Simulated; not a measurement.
# Cr, simple cubic: geometry optimisation

Computed with DFT, RPBE, plane waves (420 eV) with PAW, scalar-relativistic. The PAW files were generated under PBE, with cores re-solved for the functional.

k-point mesh 13×13×13, Fermi-Dirac smearing 0.05 eV, starting moments 1.50 μB. Cell and atoms relax.

Starting structure:

```yaml
crystal:
  lattice:
    - [2.3484326893, 0.0, 0.0]
    - [0.0, 2.3484326893, 0.0]
    - [0.0, 0.0, 2.3484326893]
  atoms:
    - { symbol: Cr, position: [0.0, 0.0, 0.0], spin: 1.5 }
hamiltonian:
  xc: rpbe
  pseudopotentials:
    kind: paw
    paw:
      Cr: "pseudopotentials/Cr.paw"
basis:
  ecutwfc: 420
  fft_grid_basis: typed
kpoints:
  mp_grid: { grid: [13, 13, 13], shift: [0, 0, 0] }
magnetization:
  spin_polarized: true
scf:
  occupations: { method: fermi_dirac, width: 0.05 }
relax:
  max_steps: 60
  f_tol: 0.01
  cell: {}
output:
  write_density: true
  write_potential: true
  elf: true
  volumetric_format: npy
```

Q: The pressure at the start is 1.7 GPa. By how much does the volume change?

A: From 12.95 to 13.08 Å³ per atom, 1.0 %. The final cell has a = 2.356 Å.

Q: How much energy does the relaxation gain?

A: 0.7 meV per atom.

Q: Which magnetic state does it end in?

A: non-magnetic.

Time and hardware: the RPBE relaxation behind this took 3 s of wall time on 2 threads of AMD EPYC 9R45 (Zen 5). Command: `dft run input.yaml --threads 2 --pin off --max-ram 5120MiB --backend cpu --events-out ev --progress --plain --runs-dir out`. The host was shared, and the program was a development build.
